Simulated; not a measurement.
Two states of VN

```
CELL_PARAMETERS angstrom
2.28099 2.28099 0.00000
-2.28099 2.28099 0.00000
0.00000 0.00000 4.56198
ATOMIC_POSITIONS crystal
V 0.00000 0.00000 0.00000
V 0.50000 0.50000 0.50000
N 0.50000 0.00000 0.25000
N 0.00000 0.50000 0.75000
```

Single point with PBE, with U_eff = 2.44 eV on V d (all-electron-ortho-atomic projectors). Cutoff 420 eV, PAW datasets, 7×7×5 Γ-centred k mesh, fermi-dirac filling (width 0.0185 eV).

State A: V1 up, V2 down (collinear spin). State B: V1 up, V2 up (collinear spin).

Compare the two self-consistent states.

State B is lower by 124.6 meV an atom at zero smearing.

```tsv
state	free energy (meV/atom)	largest moment in a small sphere (μB)	net moment (μB/cell)	gap on mesh (eV)	pressure (GPa)	largest force (eV/Å)
A	124.2	1.21	0.00	metal	-1.9	0.00
B	0.0	1.59	4.00	0.23	1.2	0.00
```

Origin: a known structure type with other elements, at an estimated volume, so it need not be a known compound. Caveats: another magnetic order, which this cell may not hold, can open a gap.

Time and hardware: of two timed runs behind this (inputs of 4 atoms), the shorter took 1.8 min of wall time and the longer 2.9 min, on one thread (processor not recorded). The program was a development build.
